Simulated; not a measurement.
**Ga3B2As (P3m1)**

These are results of DFT PBE, scalar-relativistic, plane waves, PAW, not measurements.

Plane waves to 420 eV, a k mesh through Γ of 12×12×4 on the computed 6-atom cell and Gaussian smearing (0.10 eV); no spin polarisation.

The structure is relaxed at this level of theory with its symmetry kept, and needn't be the ground state of this composition.

```cif
data_structure
_symmetry_space_group_name_H-M 'P3m1'
_symmetry_Int_Tables_number 156
_cell_length_a 3.0663
_cell_length_b 3.0663
_cell_length_c 10.8894
_cell_angle_alpha 90.000
_cell_angle_beta 90.000
_cell_angle_gamma 120.000
_cell_volume 88.67
loop_
_atom_site_label
_atom_site_type_symbol
_atom_site_symmetry_multiplicity
_atom_site_Wyckoff_symbol
_atom_site_fract_x
_atom_site_fract_y
_atom_site_fract_z
_atom_site_occupancy
Ga1 Ga 1 b 0.33333 0.66667 0.60555 1
Ga2 Ga 1 a 0.00000 0.00000 0.14623 1
Ga3 Ga 1 a 0.00000 0.00000 0.82178 1
B1 B 1 b 0.33333 0.66667 0.98375 1
B2 B 1 c 0.66667 0.33333 0.98816 1
As1 As 1 b 0.33333 0.66667 0.34952 1
```

```json
{
  "Space group": "P3m1 (No. 156)",
  "Volume per atom": "14.78 Å³",
  "Formation energy from the elements' standard states (uncorrected)": "+0.257 eV/atom",
  "Kohn–Sham band gap": "none (metal)",
  "Density of states at the Fermi level": "2.1 states/eV per cell",
  "Orbital (Löwdin) character within 0.5 eV of the Fermi level": "Ga 4p 33 %, As 4p 26 %, Ga 4s 21 %, B 2p 13 %",
  "Bulk modulus": "70 GPa",
  "Its pressure derivative": "6.6",
  "Bader charge by site (e)": "Ga (1 in the cell) 0.10, Ga (1 in the cell) 0.60, Ga (1 in the cell) 0.40, B (1 in the cell) -0.42, B (1 in the cell) -0.43, As (1 in the cell) -0.24"
}
```

The cell was found from a proposed guess, not taken from experiment. Löwdin shares on free-atom orbitals overweight diffuse shells.

Wall time of the runs with 6 atoms in the input, where recorded: PBE cell relaxation (2 runs), 42 s to 2.6 min each; PBE single point, 2.6 min. They ran on one thread of Intel Xeon Platinum 8259CL (Skylake/Cascade Lake). Launch command: `dft run input.yaml --threads 1 --pin off --max-ram 2560MiB --backend cpu --events-out ev --progress --plain --runs-dir out`. The times give a sense of scale, and aren't a controlled comparison. The hosts were shared with other jobs. The program was a development build.
